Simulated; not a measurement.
# Sn (sc type): how the settings move a single-point run

Aim: see which settings change the result for Sn (sc type), by how much, and at what cost.

Method: reference: DFT, PBE, all-electron LAPW, scalar-relativistic.

1 further run of the same task is left out (set aside as unsound or not needed).

## (1) The structure to begin with

It takes space group P4/mmm (No. 123, tetragonal). Conventional cell: a = 3.119 Å, b = 3.119 Å, c = 3.088 Å, α = 90.00°, β = 90.00°, γ = 90.00°. Sn (site symmetry 4/mmm) is surrounded by 6 Sn at 3.09 to 3.12 Å.

Coordinates:

```
Sn
1.0
     3.11858    0.00000    0.00000
     0.00000    3.11858    0.00000
     0.00000    0.00000    3.08770
Sn
1
Cartesian
  0.0000 0.0000 0.0000
```

## (2) Reference

input.yaml

```yaml
crystal:
  lattice:
    - [3.1185783419, 0.0, 0.0]
    - [0.0, 3.1185783419, 0.0]
    - [0.0, 0.0, 3.0877013286]
  atoms:
    - { symbol: Sn, position: [0.0, 0.0, 0.0] }
kpoints:
  mp_grid: { grid: [14, 14, 14] }
scf:
  occupations: { method: fermi_dirac, width: 0.03 }
hamiltonian:
  xc: pbe
  pseudopotentials: { kind: all_electron, lapw: { basis_error: 0.001 } }
output:
  forces: true
  stress: true
  eigenvalues: true
```

Started as:

```bash
> dft run input.yaml --threads 1 --pin off --max-ram 2048MiB --backend cpu --events-out ev --progress --plain --runs-dir out
```

From the output:

```text
[...]
Basis set: ecut = 200.52824293444388 eV, 179 PW (Γ), exchange–correlation at level 2
[...]
k-points: 288 of 2744
[...]
SCF iter   1: F=—  HF=-168089.365926 eV  |F-HF|=—  |Δ(HF+E_count)|=         —  Δρ=7.52e-3  dr2=1.07e-2  ethr=4.81e-5  ⟨swp⟩=3.4  Hψ=31022  notcnv=0
preconditioner: auto → none  [metal: Δε(μ)=0.008 eV  Ē_g=22.740 eV  σ=0.030 eV  W_gap=0.06  n_scr=6 (ndim 8)  ℏωp=25.4 eV  f_vac=0.005  D(μ)=0.58/eV (n_scr^D=0)  sad-step TF]
SCF iter   2: F=—  HF=-168089.359316 eV  |F-HF|=—  |Δ(HF+E_count)|=   6.61e-3  Δρ=5.03e-3  dr2=6.09e-3  ethr=4.81e-5  ⟨swp⟩=2.0  Hψ=13458  notcnv=0
[...]
SCF iter   5: F=—  HF=-168089.362283 eV  |F-HF|=—  |Δ(HF+E_count)|=   1.06e-5  Δρ=2.02e-5  dr2=1.15e-7  ethr=7.27e-8  ⟨swp⟩=3.0  Hψ=12864  notcnv=0
SCF iter   6: F=-168089.362283 eV  HF=-168089.362283 eV  |F-HF|=3.29e-9  |Δ(HF+E_count)|=   3.40e-7  Δρ=2.80e-6  dr2=2.48e-9  ethr=5.24e-10  ⟨swp⟩=3.0  Hψ=13018  notcnv=0
[...]
SCF converged after 6 iterations
Free energy (F): -168089.362283 eV
[...]
E sigma→0 (E₀):  -168089.361447 eV
[...]
Fermi energy:    11.801875 eV
[...]
  P = ⅓ Tr σ = -0.8870 GPa (-8.870 kbar)
[...]
```

Wall time 19 s (1 thread of Arm Neoverse V1, shared host).

## (3) Changed: xc r2scan

input.yaml, as its differences from that of step 2:

```diff
@@ -12,3 +12,3 @@
 hamiltonian:
-  xc: pbe
+  xc: r2scan
   pseudopotentials: { kind: all_electron, lapw: { basis_error: 0.001 } }
```

Started as:

```bash
> dft run input.yaml --threads 1 --pin off --max-ram 2048MiB --backend cpu --events-out ev --progress --plain --runs-dir out
```

The log of the run, cut to the lines that bear on the results:

```text
LAPW: plane waves up to 7.255 Å⁻¹, error target 1.0e-3 eV per atom; small_component_spin mean_spin; Sn in spheres of 1.544 Å, 22 of its electrons in bands, Dirac shells []
[...]
Pseudopotentials: kind: all_electron
Pseudopotential: Sn, LAPW, valence charge 22, Koelling and Harmon's equation, gaussian nucleus
Functional definition: r2SCAN
[...]
Crystal: 1 atoms, lattice volume = 30.030 Å³
Basis set: ecut = 200.52824293444388 eV, 179 PW (Γ), exchange–correlation at level 3
Bands: 15, of which v1, the nominal top of the filled ones, is band 11 counted from 1 (10 counted from 0)
Symmetry: 16 space group operations
Space group: P4/mmm (ITA 123), of the structure as read, at distance tolerance 3.1e-5 Å
k-points: 288 of 2744
[...]
SCF iter   1: F=—  HF=-168112.647271 eV  |F-HF|=—  |Δ(HF+E_count)|=         —  Δρ=7.97e-3  dr2=1.29e-2  dr2_τ=4.41e-3  ethr=5.87e-5  ⟨swp⟩=3.4  Hψ=30985  notcnv=0
[...]
SCF iter   6: F=-168112.680566 eV  HF=-168112.680566 eV  |F-HF|=2.85e-9  |Δ(HF+E_count)|=   1.33e-6  Δρ=2.56e-6  dr2=2.88e-9  dr2_τ=1.48e-11  ethr=1.21e-9  ⟨swp⟩=3.0  Hψ=12997  notcnv=0
[...]
SCF converged after 6 iterations
Free energy (F): -168112.680566 eV
[...]
E sigma→0 (E₀):  -168112.679807 eV
Entropy (-TS):   -0.001519 eV (-1.519 meV/atom)
Fermi energy:    11.697789 eV
[...]
--- Forces (eV/Å), atoms counted from 1 ---
  atom   1  Sn     0.00000000     0.00000000     0.00000000
[...]
--- Stress (GPa, compression-positive) ---
       -2.704059       0.000000       0.000000
        0.000000      -2.704059       0.000000
        0.000000       0.000000      -1.812472
  P = ⅓ Tr σ = -2.4069 GPa (-24.069 kbar)
--- Band table (eV; the first three rows and the last of 288) ---
  k-point 0: bands = ["-121.0964", "-75.8410", "-75.8410", "-75.8375", "-10.5172", "-10.5050", "-10.1477", "-10.1409", "-10.1409", "0.8185", "17.1636", "17.1636", "17.4817", "20.5591", "20.7234"]
[...]
```

Run time: 21 s. Hardware: 1 thread of Arm Neoverse V1, shared host.

After a change of functional the difference of the totals has no physical meaning; the pressure goes from -0.9 to -2.4 GPa. At this fixed cell a lower pressure means that this functional prefers a smaller volume than the reference.

## (4) Side by side

```csv
run,ending,energy change,pressure (GPa),gap (eV),force (eV/Å),cycles,time
reference,converged,-,-0.9,0.00,0.00,6,19 s
1: xc r2scan,converged,not comparable,-2.4,0.00,0.00,6,21 s
```

Residual by cycle in the longest SCF loop of each run; runs are numbered as in the table. The quantity is the density residual dr2, in eV.

```csv
cycle,reference,run 1
1,0.0107,0.0129
2,0.00609,0.0085
3,9.3e-4,0.00127
4,1.6e-5,2.9e-6
5,1.1e-7,2.7e-7
6,2.5e-9,2.9e-9
```

After a change of functional the difference of the totals has no physical meaning; the pressure goes from -0.9 to -2.4 GPa. At this fixed cell a lower pressure means that this functional prefers a smaller volume than the reference.
